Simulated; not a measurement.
Level of theory: DFT PBE, scalar-relativistic, plane waves, PAW. Settings: cutoff 420 eV, Γ-centred meshes spaced at most about 0.3 Å⁻¹, and about 0.25 Å⁻¹ or finer for metals (2π included), Gaussian smearing. No spin polarisation.

These are static total energies at zero pressure.

Two relaxed structures of As₄Se:

A.

```xyz
10
Lattice="1.9152 1.1057 17.1656 -1.9152 1.1057 17.1656 0.0000 -2.2115 17.1656" Properties=species:S:1:pos:R:3 pbc="T T T"
As    0.0000    0.0000   38.7200
As    0.0000    0.0000   22.8839
As    0.0000    0.0000   12.7769
As    0.0000    0.0000   28.6129
As    0.0000    0.0000    7.9285
As    0.0000    0.0000   43.5684
As    0.0000    0.0000   17.8956
As    0.0000    0.0000   33.6012
Se    0.0000    0.0000    2.3582
Se    0.0000    0.0000   49.1386
```

B.

```xyz
5
Lattice="3.7544 0.0000 0.0000 -1.8772 3.2514 0.0000 0.0000 0.0000 8.9229" Properties=species:S:1:pos:R:3 pbc="T T T"
As    0.0000    2.1676    7.0620
As    0.0000    2.1676    3.2773
As    1.8772    1.0838    1.8609
As    1.8772    1.0838    5.6456
Se    0.0000    0.0000    0.0000
```

Question: Which form is favoured at zero pressure, and by what margin per atom?

Answer: A is lower, by 42 meV/atom. A has space group R-3m (No. 166), 21.8 Å³/atom and no gap on its mesh; B has space group P-3m1 (No. 164), 21.8 Å³/atom and no gap. Counting As atoms around Se (those within 1.25 times the shortest such distance or 1.15 times the sum of covalent radii; a plus sign parts nearer from farther groups; the shortest distance is added where it is long for a bond), A has Se 3+3 and B has Se 6 from 2.9 Å. A and B both hold As–As nets. Even the lower one lies +0.08 eV/atom against the reference forms of the elements (uncorrected), so neither is stable at this level. In A, As on its first site has 3 As at 2.58 Å and 3 Se at 3.00 Å; around As on its second site lie 3 As at 2.58 Å and 3 As at 3.13 Å; Se is surrounded by 3 As at 2.75 Å and 3 As at 3.00 Å; 2 more sites not described. In B, As on its first site has 3 As at 2.59 Å and 3 Se at 2.86 Å; around As on its second site lie 3 As at 2.59 Å; Se is surrounded by 6 As at 2.86 Å. Both come from invented guesses. The lowest form computed isn't among them: it has space group C2/m (No. 12), 22.1 Å³/atom and lies 9 meV/atom below the best shown.

No dispersion correction is applied, so the spacing and binding between layers, chains or molecules are poorly described (R-3m, P-3m1), and this can change margins and order among such cells. Cells relaxed within their symmetry can be saddle points. Some types were kept out of the candidates beforehand, so the set may lack a known form.
